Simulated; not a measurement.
Geometry optimisation: input, command and trajectory.

```yaml
crystal:
  lattice:
    - [-3.5366334606, -3.551766909, -0.0114122824]
    - [0.0024342413, 3.5607449501, 3.5638126109]
    - [-3.5462896176, 3.5500107837, -3.5555126859]
  atoms:
    - { symbol: Co, position: [0.1644430734, 0.3361613059, 0.3244872551], spin: 1.8 }
    - { symbol: Co, position: [0.5027438495, 0.5094667929, 0.0070652857], spin: 1.82 }
    - { symbol: Co, position: [0.0013429085, 0.4961313693, 0.9950245867], spin: 1.82 }
    - { symbol: Co, position: [0.6690798555, 0.8275535166, 0.3340842327], spin: 1.79 }
    - { symbol: Ni, position: [0.9955763622, 0.998738548, 0.0024544945], spin: 0.54 }
    - { symbol: Ni, position: [0.8402185634, 0.1651768108, 0.6652349849], spin: 0.5 }
    - { symbol: Ni, position: [0.8321021551, 0.6663843977, 0.6712927349], spin: 0.48 }
    - { symbol: Ni, position: [0.3346941491, 0.6586528485, 0.6656105042], spin: 0.53 }
    - { symbol: Cu, position: [0.4995135572, 0.001778302, 0.9987239526] }
    - { symbol: Cu, position: [0.3350594712, 0.1638527349, 0.668207485] }
    - { symbol: Cu, position: [0.6679779283, 0.3313625288, 0.3359174667] }
    - { symbol: Cu, position: [0.1667024029, 0.8320047259, 0.3342415802] }
  symmetry: { detect: false }
basis:
  ecutwfc: 420
kpoints:
  mp_grid: { grid: [5, 5, 4] }
hamiltonian:
  xc: pbe
scf:
  occupations: { method: gaussian, width: 0.1 }
  lower_state_search: "off"
output:
  forces: true
  stress: true
  eigenvalues: true
  populations: true
magnetization:
  spin_polarized: true
relax:
  adjacent_minimum: "off"
  f_tol: 0.04
  max_steps: 25
  cell: { stress_tol: 0.3 }
```

```bash
dft run input.yaml --threads 4 --pin off --max-ram 9216MiB --backend cpu --events-out ev --progress --plain --runs-dir out
```

Level of theory: DFT PBE, scalar-relativistic, plane waves, PAW.

Of 4 frames 4 are shown, positions in Å and forces in eV/Å; the SCF threshold varies from step to step. Steps run on the plane waves of an earlier cell, with a Pulay correction in the pressure. The basis is chosen afresh for the last frame, the zero of the energies, and can be on the way; energy and pressure step there, also at an unchanged geometry.

```xyz
12
Lattice="-3.5366 -3.5518 -0.0114 0.0024 3.5607 3.5638 -3.5463 3.5500 -3.5555" Properties=species:S:1:pos:R:3:forces:R:3 pbc="T T T" step=1 free_energy_over_end_meV_per_atom=0.42 pressure_GPa=0.88
Co   -1.7315    1.7649    0.0424   -0.0700    0.0530   -0.0600
Co   -1.8018    0.0535    1.7848    0.0840   -0.0530    0.0460
Co   -3.5322    5.2942   -1.7697   -0.0470   -0.0060   -0.0050
Co   -3.5490    1.7563    1.7538    0.0170    0.0040   -0.0090
Ni   -3.5273    0.0289    3.5392    0.0190   -0.0380    0.0310
Ni   -5.3303   -0.0345   -1.7862   -0.0140    0.0130   -0.0050
Ni   -5.3218    1.8005   -0.0214    0.0050    0.0180    0.0000
Ni   -3.5425    3.5195   -0.0231   -0.0050   -0.0070   -0.0050
Cu   -5.3084    1.7777   -3.5503    0.0070    0.0130    0.0060
Cu   -3.5542    1.7655   -1.7957    0.0010    0.0000    0.0000
Cu   -3.5528   -0.0001   -0.0211    0.0000    0.0060   -0.0050
Cu   -1.7729    3.5570    1.7748    0.0010   -0.0040    0.0050
12
Lattice="-3.5409 -3.5591 -0.0111 0.0031 3.5670 3.5684 -3.5428 3.5499 -3.5543" Properties=species:S:1:pos:R:3:forces:R:3 pbc="T T T" step=2 free_energy_over_end_meV_per_atom=0.18 pressure_GPa=0.41
Co   -1.7332    1.7672    0.0422   -0.0470    0.0420   -0.0400
Co   -1.8009    0.0515    1.7888    0.0610   -0.0320    0.0350
Co   -3.5305    5.2970   -1.7668   -0.0390   -0.0080   -0.0060
Co   -3.5492    1.7561    1.7580    0.0150    0.0000   -0.0070
Ni   -3.5303    0.0271    3.5448    0.0120   -0.0250    0.0200
Ni   -5.3321   -0.0388   -1.7846   -0.0120    0.0080   -0.0030
Ni   -5.3222    1.7990   -0.0171    0.0050    0.0150   -0.0010
Ni   -3.5413    3.5212   -0.0191   -0.0040   -0.0070   -0.0060
Cu   -5.3071    1.7741   -3.5485    0.0030    0.0100    0.0040
Cu   -3.5529    1.7639   -1.7940    0.0020   -0.0010    0.0000
Cu   -3.5544   -0.0029   -0.0189    0.0010    0.0020   -0.0010
Cu   -1.7716    3.5610    1.7791    0.0030   -0.0030    0.0050
12
Lattice="-3.5444 -3.5698 -0.0102 0.0039 3.5761 3.5732 -3.5346 3.5498 -3.5509" Properties=species:S:1:pos:R:3:forces:R:3 pbc="T T T" step=3 free_energy_over_end_meV_per_atom=0.04 pressure_GPa=-0.03
Co   -1.7356    1.7726    0.0404   -0.0020    0.0100   -0.0050
Co   -1.7959    0.0478    1.7952    0.0120    0.0040    0.0080
Co   -3.5275    5.3007   -1.7623   -0.0160   -0.0090   -0.0050
Co   -3.5453    1.7552    1.7635    0.0060   -0.0040   -0.0010
Ni   -3.5322    0.0237    3.5518   -0.0010   -0.0020   -0.0010
Ni   -5.3308   -0.0448   -1.7812   -0.0030    0.0010    0.0000
Ni   -5.3183    1.7972   -0.0106    0.0020    0.0040   -0.0020
Ni   -3.5368    3.5235   -0.0134   -0.0010   -0.0020    0.0000
Cu   -5.3012    1.7692   -3.5435   -0.0030    0.0050    0.0050
Cu   -3.5476    1.7612   -1.7904    0.0010   -0.0050   -0.0040
Cu   -3.5533   -0.0072   -0.0151    0.0030   -0.0030    0.0020
Cu   -1.7680    3.5666    1.7846    0.0020    0.0020    0.0030
12
Lattice="-3.5444 -3.5698 -0.0102 0.0039 3.5761 3.5732 -3.5346 3.5498 -3.5509" Properties=species:S:1:pos:R:3:forces:R:3 pbc="T T T" step=4 free_energy_over_end_meV_per_atom=0.00 pressure_GPa=-0.03
Co   -1.7356    1.7726    0.0404   -0.0010    0.0100   -0.0050
Co   -1.7959    0.0478    1.7952    0.0110    0.0040    0.0080
Co   -3.5275    5.3007   -1.7623   -0.0160   -0.0090   -0.0050
Co   -3.5453    1.7552    1.7635    0.0060   -0.0040   -0.0010
Ni   -3.5322    0.0237    3.5518   -0.0010   -0.0020   -0.0010
Ni   -5.3308   -0.0448   -1.7812   -0.0030    0.0010    0.0000
Ni   -5.3183    1.7972   -0.0106    0.0020    0.0040   -0.0020
Ni   -3.5368    3.5235   -0.0134   -0.0010   -0.0020    0.0000
Cu   -5.3012    1.7692   -3.5435   -0.0030    0.0050    0.0050
Cu   -3.5476    1.7612   -1.7904    0.0010   -0.0050   -0.0040
Cu   -3.5533   -0.0072   -0.0151    0.0030   -0.0030    0.0020
Cu   -1.7680    3.5666    1.7846    0.0020    0.0020    0.0030
```

Time: 3.4 min on 4 threads of Intel(R) Xeon(R) 6975P-C (Granite Rapids), on a shared host, peak memory 1.8 GiB.

The k mesh is coarse.